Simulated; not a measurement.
Computed with DFT PBE, scalar-relativistic, plane waves, PAW. Cutoff 420 eV, Γ-centred meshes of about 0.25 Å⁻¹ or finer for metals and 0.3 Å⁻¹ for insulators (2π included), Gaussian smearing. No spin polarisation.

All energies are static (0 K, no zero-point motion).

Compare these two cells of TePt2, each relaxed at this level.

A.

```cif
data_structure
_symmetry_space_group_name_H-M 'Pmma'
_symmetry_Int_Tables_number 51
_cell_length_a 3.9838
_cell_length_b 4.0202
_cell_length_c 9.2405
_cell_angle_alpha 90.000
_cell_angle_beta 90.000
_cell_angle_gamma 90.000
_cell_volume 148.00
loop_
_atom_site_label
_atom_site_type_symbol
_atom_site_symmetry_multiplicity
_atom_site_Wyckoff_symbol
_atom_site_fract_x
_atom_site_fract_y
_atom_site_fract_z
_atom_site_occupancy
Te1 Te 2 e 0.25000 0.00000 0.69921 1
Pt1 Pt 2 e 0.75000 0.00000 0.89232 1
Pt2 Pt 2 f 0.25000 0.50000 0.87845 1
```

B.

```cif
data_structure
_symmetry_space_group_name_H-M 'I4/mcm'
_symmetry_Int_Tables_number 140
_cell_length_a 5.4412
_cell_length_b 5.4412
_cell_length_c 8.0493
_cell_angle_alpha 90.000
_cell_angle_beta 90.000
_cell_angle_gamma 90.000
_cell_volume 238.31
loop_
_atom_site_label
_atom_site_type_symbol
_atom_site_symmetry_multiplicity
_atom_site_Wyckoff_symbol
_atom_site_fract_x
_atom_site_fract_y
_atom_site_fract_z
_atom_site_occupancy
Te1 Te 4 a 0.00000 0.00000 0.25000 1
Pt1 Pt 8 h 0.17788 0.67788 0.00000 1
```

Task: Which form is favoured at zero pressure, and by what margin per atom?

Result: A is lower, by 131 meV/atom. A has space group Pmma (No. 51), 24.7 Å³/atom and no gap on its mesh; B has space group I4/mcm (No. 140), 19.9 Å³/atom and no gap. Counting Te atoms around Pt (those within 1.25 times the shortest such distance or 1.15 times the sum of covalent radii), A has Pt 2 and B has Pt 4. Both come from trial cells of a structure search.

No dispersion correction is applied, so the spacing and binding between layers, chains or molecules are poorly described (Pmma), and this can change margins and order among such cells. Spin–orbit coupling, which can matter for Pt and Te, is left out. With atoms moved at random, A came back. B had no clear such test and can be a saddle point.

Pmma is favoured over I4/mcm by 131 meV/atom, even though it is much the less dense form. Its coordinates describe a slab: a double layer of Pt, capped on both faces by Te, with an open gap between facing Te layers. Each Pt has only 2 Te neighbours against 4 in I4/mcm, but the Pt–Te contacts are distinctly shorter, and each Pt keeps many Pt neighbours.

The preference probably reflects this division of roles. Pt retains extensive metallic d-band bonding, while Te forms a few strong covalent bonds on one side and turns its lone-pair density towards the gap. In I4/mcm, Te sits inside a cage of Pt, where more but longer contacts seem not to make up the difference. The absence of a gap in both forms fits their Pt-rich, metal–metal bonded frameworks.

The smaller volume of I4/mcm, 19.9 against 24.7 Å³/atom, means that compression would work in its favour. The comparison doesn't show whether Pmma is stable against separation into Pt and a Te-richer telluride.

Wall times, where recorded: PBE cell relaxation (2 runs, 6 atoms), 2.2 to 3.6 min each on one thread; PBE phonon run, 18 min on 3 threads. They ran on Intel Xeon at 2.7 GHz. Launch command of the longest: `dft run input.yaml --threads 3 --pin off --max-ram 7680MiB --backend cpu --events-out ev --progress --plain --runs-dir out`. The times give a sense of scale, and aren't a controlled comparison. The hosts were shared, and the program was a development build.
